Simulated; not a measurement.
All numbers below come from DFT PBE, scalar-relativistic, plane waves, PAW, and for the lanthanide a 4f-in-core norm-conserving potential. All cells share a 690 eV cutoff and Γ-centred k meshes spaced at most about 0.3 Å⁻¹ (about 0.25 or finer for metals, 2π included). No spin polarisation in the final relaxations.

All energies are static (0 K, no zero-point motion). All come from trial cells, and lower structures may exist.

Problem. These unrelaxed guesses for SmH3 are each relaxed within their symmetry. Order them by the energy at which they end, lowest first.
1.

```
Sm H
1.0
     5.31540    0.00000    0.00000
    -2.65770    4.60327    0.00000
     0.00000    0.00000    4.15982
Sm H
2 6
Direct
  0.33333 0.66667 0.75000
  0.66667 0.33333 0.25000
  0.16873 0.33746 0.25000
  0.66254 0.83127 0.25000
  0.16873 0.83127 0.25000
  0.83127 0.66254 0.75000
  0.33746 0.16873 0.75000
  0.83127 0.16873 0.75000
```

2.

```
Sm H
1.0
     3.75480    0.00000    0.00000
     0.00000    3.75480    0.00000
     0.00000    0.00000    3.75480
Sm H
1 3
Direct
  0.00000 0.00000 0.00000
  0.00000 0.50000 0.50000
  0.50000 0.00000 0.50000
  0.50000 0.50000 0.00000
```

3.

```
Sm H
1.0
     4.72984    0.00000    0.00000
     0.00000    4.72984    0.00000
     0.00000    0.00000    4.72984
Sm H
2 6
Cartesian
  0.0000 0.0000 0.0000
  2.3649 2.3649 2.3649
  1.1825 2.3649 0.0000
  3.5474 2.3649 0.0000
  0.0000 1.1825 2.3649
  0.0000 3.5474 2.3649
  2.3649 0.0000 1.1825
  2.3649 0.0000 3.5474
```

4.

```
Sm H
1.0
     0.00000    2.89142    2.89142
     2.89142    0.00000    2.89142
     2.89142    2.89142    0.00000
Sm H
1 3
Direct
  0.00000 0.00000 0.00000
  0.25000 0.25000 0.25000
  0.75000 0.75000 0.75000
  0.50000 0.50000 0.50000
```

Solution. 3 (ends in Pm-3n, A15 type, 0 meV/atom), 4 (ends in Fm-3m, BiF3 (D0_3) type, 11 meV/atom), 1 (ends in P6_3/mmc, Ni3Sn (D0_19) type, 100 meV/atom), 2 (ends in Pm-3m, Cu3Au (L1_2) type, 159 meV/atom).

With hydrogen, zero-point motion can shift such differences by 10 meV/atom or more. With atoms moved at random, Pm-3n came back. Other cells relaxed within their symmetry can be saddle points. Some candidate types were left out of the draw beforehand, so a known form may be missing.

The lanthanide is trivalent by construction, without f bands, f moments or other valences.

Time and hardware: 4 of the runs behind this (PBE cell relaxation; inputs of 4 to 8 atoms) took 34 to 49 s of wall time each, on one thread of Intel Xeon at 2.7 GHz. Launch command: `dft run input.yaml --threads 1 --pin off --max-ram 2560MiB --backend cpu --events-out ev --progress --plain --runs-dir out`. The hosts were shared, so the times are rough. The program was a development build.
